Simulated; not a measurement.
**SbRh: one input, then a changed one**

The cell was built from the zincblende type and relaxed in the same program, and has space group F-43m; it needn't be a known or the stable phase.

First run: DFT, PBE, PAW with the program's default frozen-core files, scalar-relativistic.

Command: `dft run input.yaml --threads 1 --pin off --max-ram 2048MiB --backend cpu --events-out ev --progress --plain --runs-dir out` The run took about 15 s on 1 thread of a shared machine.

```yaml
crystal:
  lattice:
    - [0.0, 2.9521949099, 2.9521949099]
    - [2.9521949099, 0.0, 2.9521949099]
    - [2.9521949099, 2.9521949099, 0.0]
  atoms:
    - { symbol: Rh, position: [0.0, 0.0, 0.0] }
    - { symbol: Sb, position: [0.25, 0.25, 0.25] }
kpoints:
  mp_grid: { grid: [11, 11, 11] }
  band_path:
    path:
      - [0.0, 0.0, 0.0]
      - [-0.5, -0.5, 0.0]
      - [-0.375, -0.375, 0.25]
      - [-0.375, 0.0, 0.375]
      - [0.0, 0.0, 0.0]
      - [0.0, 0.0, 0.5]
      - [-0.5, -0.25, 0.25]
      - [-0.5, -0.5, 0.0]
    npoints: 8
scf:
  occupations: { method: fermi_dirac, width: 0.08 }
hamiltonian:
  xc: pbe
  pseudopotentials: { kind: paw }
output:
  forces: true
  stress: true
  eigenvalues: true
  efg: { contact_densities: true }
  populations: true
  bader: true
  dos: { projected: true, de: 0.2, e_range: [-14, 8] }
  write_density: true
  write_potential: true
  elf: true
  volumetric_format: npy
```

Result: converged; pressure 0.01 GPa; no gap on the k mesh; 6 SCF iterations.

Spin–orbit coupling is left out, though it moves levels of the heavy atoms by tenths of an eV or more.

A second input differs as follows:

```diff
@@ -22,4 +22,6 @@
 scf:
   occupations: { method: fermi_dirac, width: 0.08 }
+  mixing: { algorithm: broyden, beta: 1.5, ndim: 1, preconditioner: none }
+  max_iter: 60
 hamiltonian:
   xc: pbe
@@ -31,9 +33,3 @@
   efg: { contact_densities: true }
   populations: true
-  bader: true
-  dos: { projected: true, de: 0.2, e_range: [-14, 8] }
-  write_density: true
-  write_potential: true
-  elf: true
-  volumetric_format: npy
```

Question: What is wrong with it, and what does the program do?

Answer: The fault is mixing far too strong. The run refused before any iteration. The log ends:
```
Error: invalid value for `scf.mixing.beta`: must be finite and in (0, 1]; got 1.5
```
